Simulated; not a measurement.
**k/cubic_perovskite: the band gap up the ladder of functionals**

One table from this session's results is given with a row withheld; the runs are named, their logs left out.

Program: an electronic-structure code. PAW datasets, plane waves. All values are calculated for a non-magnetic cell, which may be hypothetical.

## The system as given

The cell was relaxed beforehand with r2SCAN.

Space group Pm-3m (No. 221), cubic; conventional cell a = 3.803 Å, 11.00 Å³ an atom. Near Sr stand 12 O at 2.69 Å; near Ge stand 6 O at 1.90 Å; near O stand 2 Ge at 1.90 Å and 4 Sr at 2.69 Å.

As a file:

```
CELL_PARAMETERS angstrom
3.80282 0.00000 0.00000
0.00000 3.80282 0.00000
0.00000 0.00000 3.80282
ATOMIC_POSITIONS crystal
Sr 0.00000 0.00000 0.00000
Ge 0.50000 0.50000 0.50000
O 0.50000 0.00000 0.50000
O 0.50000 0.50000 0.00000
O 0.00000 0.50000 0.50000
```

Set-up of the first run:

File input.yaml:

```yaml
crystal:
  lattice:
    - [3.8028193035, 0.0, 0.0]
    - [0.0, 3.8028193035, 0.0]
    - [0.0, 0.0, 3.8028193035]
  atoms:
    - { symbol: Sr, position: [0.0, 0.0, 0.0] }
    - { symbol: Ge, position: [0.5, 0.5, 0.5] }
    - { symbol: O, position: [0.5, 0.0, 0.5] }
    - { symbol: O, position: [0.5, 0.5, 0.0] }
    - { symbol: O, position: [0.0, 0.5, 0.5] }
kpoints:
  mp_grid: { grid: [6, 6, 6] }
  band_path:
    path:
      - [[0.0, 0.0, 0.0], [1.207203850309e-50, 0.5, 0.0], [0.5, 0.5, 0.0], [0.0, 0.0, 0.0], [0.5, 0.5, 0.5], [1.207203850309e-50, 0.5, 0.0]]
      - [[0.5, 0.5, 0.5], [0.5, 0.5, 0.0]]
    npoints: 10
hamiltonian:
  xc: pbe
scf:
  occupations: { method: fermi_dirac, width: 0.02 }
  n_extra_bands: 5
output:
  forces: true
  stress: true
  eigenvalues: true
```

Command:

```console
$ dft run input.yaml --threads 2 --pin off --max-ram 29491MiB --backend cpu --events-out ev --progress --plain --runs-dir out
```

Steps of the session up to this table: PBE bands along the symmetry lines; r2SCAN at the same geometry; HSE06; PBE+SOC at the same geometry; Single point with PBE0.

One table of the session follows, with a row left open; its other results are not shown here.

```
  level  gap (eV)
    PBE      0.30
 r2SCAN      0.95
  HSE06      2.01
PBE+SOC      0.30
   PBE0         ?
```

**Question.** Estimate the row for PBE0.

**Answer.** gap (eV): 2.73. In the column «gap (eV)» it is the highest.

Meshes: PBE 6×6×6, r2SCAN 6×6×6, HSE06 4×4×4, PBE+SOC 6×6×6, PBE0 4×4×4

PBE reaches 15 % of the HSE06 value, and r2SCAN 47 %. PBE0 lies 0.71 eV above HSE06, which differs from it by screening the long-range exchange.

Caveats from the session: Warnings in the runs' records: stress exchange threshold loose, stress scf threshold loose.

Cost: 5 timed runs behind this (inputs of 5 atoms) took 2.4 to 23 s of wall time each (median 5.7 s), on 2 threads of AMD EPYC 7R13 (Zen 3), plus one NVIDIA H100 GPU for 3 of the runs. Among them: PBE band structure, 2.4 s on 2 threads; r2SCAN single point, 3 s on 2 threads; HSE06 single point, 20 s on one NVIDIA H100 GPU, with 2 threads; PBE0 single point, 23 s on one NVIDIA H100 GPU, with 2 threads. This isn't a like-for-like benchmark. The hosts were shared, so the times are rough. The program was a development build.
